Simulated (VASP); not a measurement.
## CoSi2: relaxation of the atoms with PBE

The system is CoSi2, a slab with vacuum.

```
CELL_PARAMETERS angstrom
3.84030 0.00000 0.00000
-1.92015 3.32579 0.00000
0.00000 0.00000 20.72000
ATOMIC_POSITIONS crystal
Si 0.66667 0.33333 0.31371
Si 0.33333 0.66667 0.38822
Si 0.00000 0.00000 0.46274
Si 0.66667 0.33333 0.53726
Si 0.33333 0.66667 0.61178
Si 0.00000 0.00000 0.68629
Co 0.00000 0.00000 0.35097
Co 0.33333 0.66667 0.50000
Co 0.66667 0.33333 0.64903
```

The cell was built by a generator and needn't be a form met in nature.

| Item | Value |
| --- | --- |
| Program | VASP 6.6.1 |
| Task | relaxation of the atoms |
| Functional | PBE |
| Potentials or basis | VASP PAW PBE potentials, release 64 (Si, Co) |
| Cutoff | 520 eV |
| k mesh | 13 × 13 × 1 |
| Occupations | methfessel-paxton, width 0.1 eV |
| Spin | no spin polarisation |
| Further INCAR settings | ALGO = Fast; EDIFF = 1e-06; IBRION = 2; EDIFFG = -0.02; NSW = 60 |

```yaml
Energy_gained_by_relaxing: 13.7 meV/atom
Ionic_steps: 12
Largest_force_after_relaxing: 0.007 eV/Å
Band_gap_on_the_k_mesh: none (metal or under the smearing width)
```

Forces in eV/Å, atoms in the order of the input:
```
Si   0.000  0.000 -0.007
Si   0.000  0.000 -0.005
Si   0.000  0.000  0.003
Si   0.000  0.000 -0.003
Si   0.000  0.000  0.005
Si   0.000  0.000  0.007
Co   0.000  0.000  0.001
Co   0.000  0.000  0.000
Co   0.000  0.000 -0.001
```

The path:
```tsv
step	energy change (eV)	largest force (eV/Å)	pressure (GPa)
1	0.0000	0.7044	-2.98
2	-0.0533	0.4762	-2.86
3	-0.0813	0.2552	-2.66
4	-0.0901	0.1569	-2.45
5	-0.0947	0.2391	-2.19
6	-0.1024	0.2128	-2.01
7	-0.1187	0.0938	-1.44
8	-0.1113	0.2173	-0.22
9	-0.1232	0.0575	-1.04
10	-0.1234	0.0563	-0.96
11	-0.1234	0.0497	-0.86
12	-0.1236	0.0066	-0.91
```

Final structure:
```cif
data_structure
_symmetry_space_group_name_H-M 'P 1'
_symmetry_Int_Tables_number 1
_cell_length_a 3.8403
_cell_length_b 3.8403
_cell_length_c 20.7200
_cell_angle_alpha 90.000
_cell_angle_beta 90.000
_cell_angle_gamma 120.000
_cell_volume 264.64
loop_
_atom_site_label
_atom_site_type_symbol
_atom_site_fract_x
_atom_site_fract_y
_atom_site_fract_z
_atom_site_occupancy
Si1 Si 0.66667 0.33333 0.32347 1
Si2 Si 0.33333 0.66667 0.38791 1
Si3 Si 0.00000 0.00000 0.46487 1
Si4 Si 0.66667 0.33333 0.53513 1
Si5 Si 0.33333 0.66667 0.61209 1
Si6 Si 0.00000 0.00000 0.67653 1
Co1 Co 0.00000 0.00000 0.35386 1
Co2 Co 0.33333 0.66667 0.50000 1
Co3 Co 0.66667 0.33333 0.64614 1
```

Levels at points of the mesh, in eV from the Fermi level:
```tsv
k point	band 24	band 25	band 26	band 27	band 28	band 29
(0.00, 0.00, 0.00)	1.53	1.53	1.55	2.31	2.33	2.65
```

Run time: 24 min on 1 thread of Intel(R) Xeon(R) 6975P-C (Granite Rapids), with other jobs on the host, peak memory 0.46 GiB.

Spin polarisation is off, so any magnetic state and its effect on volume and gap are missing.
